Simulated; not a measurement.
AlN (honeycomb monolayer), relaxed with r2SCAN. The sheet's in-plane cell has a = 3.104 Å, b = 3.104 Å (γ = 120.0°), and its outermost atoms lie 0.00 Å apart along the normal. Around Al lie 3 N at 1.79 Å; around N lie 3 Al at 1.79 Å.

The axes x, y and z are those of this cell:
```
CELL_PARAMETERS angstrom
3.10424 0.00000 0.00000
-1.55212 2.68835 0.00000
0.00000 0.00000 24.60000
ATOMIC_POSITIONS crystal
Al 0.33333 0.66667 0.33333
N 0.66667 0.33333 0.33333
```
Periodic in the plane only; c spans the vacuum.

Unstrained: PBE gives an indirect gap of 2.969 eV, from K to Γ; the least direct gap is 3.659 eV at Γ. r2SCAN gives an indirect gap of 3.468 eV, from K to Γ; the least direct gap is 4.164 eV at Γ. With HSE06 the valence top lies at K and the conduction bottom at Γ, 4.078 eV higher; the smallest vertical gap, at Γ, is 4.871 eV. Meshes: PBE 12×12×1, r2SCAN 12×12×1, HSE06 6×6×1. Strains are changes of length per length. After each strain the atoms were relaxed again with r2SCAN within the symmetry that the strain leaves, so tilts or polar shifts that break it weren't tested; points keep the names that they have in the unstrained zone. (Calculated; spin-unpolarised; the phase may be known or hypothetical.)

Q: Apply in-plane biaxial -2.0 %. How far does the gap move, against the unstrained cell?

A: PBE: the gap goes from 2.969 to 3.124 eV (+0.155 eV). r2SCAN: the gap goes from 3.468 to 3.625 eV (+0.157 eV). HSE06: the gap goes from 4.078 to 4.225 eV (+0.147 eV). The r2SCAN energy rises by 24.9 meV an atom.

Q: Apply in-plane biaxial +2.0 %. How far does the gap move, against the unstrained cell?

A: PBE: the gap goes from 2.969 to 2.786 eV (-0.183 eV). r2SCAN: the gap goes from 3.468 to 3.284 eV (-0.184 eV). HSE06: the gap goes from 4.078 to 3.903 eV (-0.175 eV). The r2SCAN energy rises by 21.7 meV an atom.

Q: Apply in-plane biaxial -3.0 %. How far does the gap move, against the unstrained cell?

A: PBE: the gap goes from 2.969 to 3.191 eV (+0.222 eV). r2SCAN: the gap goes from 3.468 to 3.694 eV (+0.226 eV). HSE06: the gap goes from 4.078 to 4.289 eV (+0.211 eV). The r2SCAN energy rises by 57.4 meV an atom.

Q: Estimate what in-plane biaxial +4.0 % does to the gap.

A: PBE: the gap goes from 2.969 to 2.574 eV (-0.395 eV). r2SCAN: the gap goes from 3.468 to 3.071 eV (-0.397 eV). HSE06: the gap goes from 4.078 to 3.700 eV (-0.378 eV). The r2SCAN energy rises by 82.8 meV an atom.

Q: Estimate what in-plane biaxial +1.0 % does to the gap.

A: PBE: the gap goes from 2.969 to 2.881 eV (-0.088 eV). r2SCAN: the gap goes from 3.468 to 3.380 eV (-0.088 eV). HSE06: the gap goes from 4.078 to 3.994 eV (-0.084 eV). The r2SCAN energy rises by 5.5 meV an atom.

Q: Estimate what in-plane biaxial +3.0 % does to the gap.

A: PBE: the gap goes from 2.969 to 2.684 eV (-0.285 eV). r2SCAN: the gap goes from 3.468 to 3.181 eV (-0.287 eV). HSE06: the gap goes from 4.078 to 3.805 eV (-0.273 eV). The r2SCAN energy rises by 47.8 meV an atom.

Q: Estimate what in-plane biaxial -4.0 % does to the gap.

A: PBE: the gap goes from 2.969 to 3.252 eV (+0.283 eV). r2SCAN: the gap goes from 3.468 to 3.756 eV (+0.288 eV). HSE06: the gap goes from 4.078 to 4.348 eV (+0.270 eV). The r2SCAN energy rises by 104.8 meV an atom.

Q: Estimate what in-plane biaxial -1.0 % does to the gap.

A: PBE: the gap goes from 2.969 to 3.050 eV (+0.081 eV). r2SCAN: the gap goes from 3.468 to 3.550 eV (+0.082 eV). HSE06: the gap goes from 4.078 to 4.155 eV (+0.077 eV). The r2SCAN energy rises by 6.1 meV an atom.

The meshes of the hybrids are coarse, so their gaps aren't converged to the digits shown.

For some runs the program warns that the potential is rough where the density is thin, which bears on empty states near the vacuum.

Wall-clock times with 2 atoms in the input: PBE single point (9 runs), 1.8 to 2.6 s each on 2 threads; r2SCAN single point (9 runs), 4.2 to 5.5 s each on 2 threads; HSE06 single point (9 runs), 12 to 24 s each on one NVIDIA H100 GPU, with 2 threads. They ran on 2 threads of AMD EPYC 7R13 (Zen 3), plus one NVIDIA H100 GPU for 9 of the runs. The times give a sense of scale, and aren't a controlled comparison. The hosts were shared with other jobs. The program was a development build.
